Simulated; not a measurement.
This trial cell of SiGe7 was written down by chemical analogy (P-43m, No. 215). Its size is a guess.

```xyz
8
Lattice="5.6300 0.0000 0.0000 0.0000 5.6300 0.0000 0.0000 0.0000 5.6300" Properties=species:S:1:pos:R:3 pbc="T T T"
Si    0.0000    0.0000    0.0000
Ge    4.2225    4.2225    1.4075
Ge    4.2225    1.4075    4.2225
Ge    2.8150    2.8150    0.0000
Ge    1.4075    4.2225    4.2225
Ge    2.8150    0.0000    2.8150
Ge    1.4075    1.4075    1.4075
Ge    0.0000    2.8150    2.8150
```

Computed with DFT PBE, scalar-relativistic, plane waves, PAW. Cutoff 420 eV, Gaussian smearing, Γ-centred meshes. Cell and atoms relax first on a coarse mesh, the cell is then made exact in the group found at 0.06 to 0.08 Å, and last on a converged mesh; the steps can't lower the symmetry of their start. No spin polarisation.

A guess keeps its type if space group and coordination stay and the shape of the cell changes little (axis ratios within about 15 %, angles within 6°); the volume may change.

Task: Does it keep its structure type, or change into something else?

Result: It keeps its type. The symmetry stays P-43m (No. 215). The volume per atom grows by 4.8 %, from 22.3 to 23.4 Å³. The shortest distance goes from 2.44 Å (Si–Ge and Ge–Ge) to 2.44 Å (Si–Ge). Counting neighbours within 15 % of an atom's shortest distance, the start has Ge 4, Si 4 and the end Ge 4, Si 4.

Formation energies are uncorrected and refer to the elements' standard structures at the same level.

Task: At what energy does it end?

Result: +0.01 eV/atom. The formation energy is too near zero to say whether this cell lies below the elements.

The last run used a 6×6×6 mesh for its 8-atom cell and Gaussian smearing of 0.01 eV. A later test with randomly moved atoms came back to the same energy, though modes that don't fit the test's cell weren't probed.

Time and hardware: of two of the runs behind this (PBE cell relaxation; inputs of 8 atoms), the shorter took 13 s of wall time and the longer 73 s, on one thread of Intel Xeon Platinum 8259CL (Skylake/Cascade Lake). Launch command: `dft run input.yaml --threads 1 --pin off --max-ram 2560MiB --backend cpu --events-out ev --progress --plain --runs-dir out`. The hosts were shared, so the times are rough. The program was a development build.
